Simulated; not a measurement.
## Two runs on Si

The cell was built from the hcp type and relaxed in the same program, and has space group P6_3/mmc; it needn't be a known or the stable phase.

First run: DFT, LDA, all-electron LAPW, scalar-relativistic.

Command: `dft run input.yaml --threads 1 --pin off --max-ram 2048MiB --backend cpu --events-out ev --progress --plain --runs-dir out` The run took about 4.8 s on 1 thread of a shared machine.

```yaml
crystal:
  lattice:
    - [2.6895478028, 0.0, 0.0]
    - [-1.3447739014, 2.3292167219, 0.0]
    - [0.0, 0.0, 4.5725623953]
  atoms:
    - { symbol: Si, position: [0.3333333333, 0.6666666667, 0.25] }
    - { symbol: Si, position: [0.6666666667, 0.3333333333, 0.75] }
kpoints:
  mp_grid: { grid: [15, 15, 8] }
  band_path:
    path:
      - [0.0, 0.0, 0.0]
      - [0.5, 0.0, 0.0]
      - [0.3333333333, 0.3333333333, 0.0]
      - [0.0, 0.0, 0.0]
      - [0.0, 0.0, 0.5]
      - [0.5, 0.0, 0.5]
      - [0.3333333333, 0.3333333333, 0.5]
      - [0.0, 0.0, 0.5]
      - [0.5, 0.0, 0.5]
    npoints: 5
scf:
  occupations: { method: fermi_dirac, width: 0.05 }
hamiltonian:
  xc: lda
  pseudopotentials: { kind: all_electron, lapw: { basis_error: 0.001 } }
output:
  forces: true
  stress: true
  eigenvalues: true
```

Result: converged; pressure -3.31 GPa; no gap on the k mesh; 5 SCF iterations.

The input is then changed:

```diff
@@ -30,3 +30,4 @@
   stress: true
   eigenvalues: true
+accuracy: low
```

**Question.** What does the second run give?

**Answer.** It converged; energy at zero smearing 0.0 meV/atom from the first run; pressure -3.31 GPa; no gap on the k mesh; 5 SCF iterations.

The results part of its log:

```
SCF 1 converged in 5 iterations: F = -15729.523368 eV  dr2 = 7.04e-9
NSCF: frozen V_eff on 41 k-points
SCF converged after 5 iterations
Free energy (F): -15729.523368 eV
Harris-Foulkes:  -15729.523368 eV  (|F-HF|=9.01e-9)
Internal energy: -15729.516410 eV  (E = F + TS)
E sigma→0 (E₀):  -15729.519889 eV
Entropy (-TS):   -0.006957 eV (-3.479 meV/atom)
Fermi energy:    12.419949 eV
--- Per-component energies (eV) ---
  E_band       = -1371.900351
  E_kinetic    = 15756.707914
  E_xc         = -1080.928177
  E_electrostatic = -30405.296147  (all electrons and nuclei)
  E_smearing   = -0.006957  (= −TS)
  E_closure    = 0.000000  (closes the sum)
  E_atoms      = -15718.460798  (free atoms, spherical and without spin; not in F)
  Σ components = -15729.523368   (vs F -15729.523368, Δ=0.00e0)
  Basis errors (estimates in eV, not in F): energy 3.8e-4 per atom: plane waves 3.7e-4 (2.1e-4 summed), levels above the bands 5.4e-33, relativity 5.8e-10, radial functions 6.1e-6, core shells 6.8e-14; eigenvalues (radial functions only) 5.0e-6; not estimated: angular momenta, meshes, grids; target (lapw.basis_error) 1.0e-3; muffin-tin radii Si 1.345 Å
--- Forces (eV/Å), atoms counted from 1 ---
  atom   1  Si    -0.00000000     0.00000000     0.00000000
  atom   2  Si     0.00000000    -0.00000000    -0.00000000
  max |Σ_I F_I| component: 4.63e-18 eV/Å
--- Stress (GPa, compression-positive) ---
       -3.443220      -0.000000       0.000000
       -0.000000      -3.443220      -0.000000
        0.000000      -0.000000      -3.037515
  P = ⅓ Tr σ = -3.3080 GPa (-33.080 kbar)
--- Band table (eV; the first three rows and the last of 135) ---
  k-point 0: bands = ["-121.4354", "-121.4344", "-78.3003", "-78.2930", "-78.2902", "-78.2902", "-78.2891", "-78.2891", "-2.1022", "4.1976", "5.2706", "21.1717", "21.1717", "22.5195", "22.5195", "22.6069"]
  k-point 1: bands = ["-121.4353", "-121.4344", "-78.3001", "-78.2933", "-78.2901", "-78.2901", "-78.2891", "-78.2891", "-1.9941", "3.0725", "6.5903", "20.4730", "21.2568", "21.2568", "22.5933", "22.5933"]
  k-point 2: bands = ["-121.4352", "-121.4345", "-78.2993", "-78.2941", "-78.2900", "-78.2900", "-78.2893", "-78.2893", "-1.6704", "1.7357", "8.5093", "17.9143", "21.5096", "21.5096", "22.7809", "22.7809"]
  k-point 134: bands = ["-121.4337", "-121.4337", "-78.2975", "-78.2975", "-78.2952", "-78.2952", "-78.2936", "-78.2936", "7.8616", "7.8616", "8.1571", "8.1571", "8.8368", "8.8368", "19.2467", "19.2467"]
```
